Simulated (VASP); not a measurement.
Crystal: B6As.

```
CELL_PARAMETERS angstrom
4.88956 0.00000 0.00000
-2.44478 4.23448 0.00000
0.00000 0.00000 3.51858
ATOMIC_POSITIONS crystal
B 0.38291 0.00000 0.00000
B 0.00000 0.38291 0.00000
B 0.61709 0.61709 0.00000
B 0.61709 0.00000 0.00000
B 0.00000 0.61709 0.00000
B 0.38291 0.38291 0.00000
As 0.00000 0.00000 0.00000
```

The cell was built by a generator and needn't be a form met in nature.

The cell isn't the ideal one: random cell by space group and Wyckoff sites (P6/mmm, No. 191).

| Property | Result |
| --- | --- |
| Program | VASP 6.6.1 |
| Task | relaxation of cell and atoms |
| Functional | PBE |
| Potentials or basis | VASP PAW PBE potentials, release 64 (B, As) |
| Cutoff | 600 eV |
| k mesh | 6 × 6 × 6 |
| Occupations | gaussian, width 0.1 eV |
| Spin | no spin polarisation |

At the start: pressure 98.3 GPa; volume 10.41 Å³/atom.

Where does the relaxation end?

Over 43 steps the energy falls by 2295.8 meV/atom and the volume is 13.71 Å³/atom (+31.8 %); space group P6/mmm (No. 191, to 0.05 Å).

Step by step:
```
step  energy change (eV)  largest force (eV/Å)  pressure (GPa)  volume (Å³)
   1              0.0000               30.3501           98.25        72.85
   3             28.4613               39.8924          218.62        76.50
   5             21.1739               35.2926          200.46        73.96
   7             18.9653               33.8338          194.97        73.13
   9             18.4288               33.4717          193.64        72.92
  11             18.2957               33.3818          193.31        72.87
  13             18.2624               33.3587          193.23        72.86
  15             18.2541               33.3535          193.21        72.85
  17             18.2521               33.3518          193.20        72.85
  19             18.2515               33.3514          193.20        72.85
  21             -9.7945               13.2078            4.20       100.15
  23            -15.6404                1.1401           14.78        85.46
  25            -15.6589                1.7643           12.79        86.17
  27            -16.0494                0.2911            1.45        90.85
  29            -16.0570                0.0135            0.07        91.55
  31            -16.0586                0.0689            0.49        91.74
  33            -16.0589                0.1172            0.72        91.85
  35            -16.0597                0.1138            0.77        92.00
  37            -16.0630                0.0961            0.91        92.65
  39            -16.0651                0.0057            1.51        95.26
  41            -16.0691                0.0105            0.76        95.01
  43            -16.0704                0.0324            0.05        95.99
```

Final structure:
```
B As
1.0
     5.46553    0.00000    0.00000
    -2.73277    4.73329    0.00000
     0.00000    0.00000    3.71047
B As
6 1
Direct
  0.35184 0.00000 0.00000
  0.00000 0.35184 0.00000
  0.64816 0.64816 0.00000
  0.64816 0.00000 0.00000
  0.00000 0.64816 0.00000
  0.35184 0.35184 0.00000
  0.00000 0.00000 0.00000
```

Caveat: the volume moved by over 15 % at a fixed basis, so the end points are rough; this functional lacks dispersion, which binds the layers, so the pressure and a relaxed spacing across them are unreliable, and here the layers came unbound.

The PBE cell relaxation behind this (7 atoms in its input) took 10 min (wall time) on one MPI rank of Intel Xeon Platinum 8375C (Ice Lake). Command: `mpirun -np 1 vasp_std > vasp.out`. The host was shared with other jobs, which can slow a run.
